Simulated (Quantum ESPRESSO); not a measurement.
TiCl2:

```
Ti Cl
1.0
     3.36206   -2.06101    0.00000
     3.36206    2.06101    0.00000
    -0.00331    0.00000    4.74120
Ti Cl
1 2
Direct
  0.00000 0.00000 0.00000
  0.68790 0.68790 0.28890
  0.31210 0.31210 0.71110
```

The cell comes from a database or a generator and needn't be the stable form of this composition.

Base run:

| Property | Result |
| --- | --- |
| Program | Quantum ESPRESSO 7.5 |
| Functional | PBE |
| Potentials or basis | SPMS 1.0 PBE |
| Cutoff | 952 eV |
| Density cutoff | 3810 eV |
| k mesh | 5 × 5 × 4 |
| Occupations | gaussian, width 0.05 eV |
| Spin | collinear spin, ferromagnetic start |
| Starting moments | [2.0, 0.0, 0.0] μB |
| Hubbard terms | Ti d U = 5 eV |

Its results: band gap on the k mesh 3.41 eV, indirect (least direct gap 4.05 eV); pressure 3.4 GPa; net moment 2.00 μB per cell; site moments Ti +1.59; Cl -0.01 μB; largest force 1.355 eV/Å.

The run is repeated on the same cell with these changes: functional from PBE to LDA. What comes out?

Band gap on the k mesh 2.86 eV, indirect (least direct gap 3.72 eV); pressure -2.1 GPa; net moment 2.00 μB per cell; site moments Ti +1.56; Cl -0.01 μB; largest force 1.378 eV/Å.

LDA binds more tightly than PBE, so the same cell stands under less pressure.

Caveats: an odd mesh through Γ misses points on the zone boundary, where band edges often lie; forces of over 1 eV/Å show positions far from the minimum, so gaps and moduli don't describe the material at rest (some runs); the potentials were made for another functional, which shifts forces and pressure (some runs).

Wall-clock times with 3 atoms in the input: PBE+U single point, 85 s; LDA+U single point, 1.9 min. They ran on 2 MPI ranks of Arm Neoverse V1. Launch command: `OMP_NUM_THREADS=1 mpirun -n 2 pw.x -nk 2 -in pw.in > pw.out`. The times give a sense of scale, and aren't a controlled comparison. The hosts were shared with other jobs.
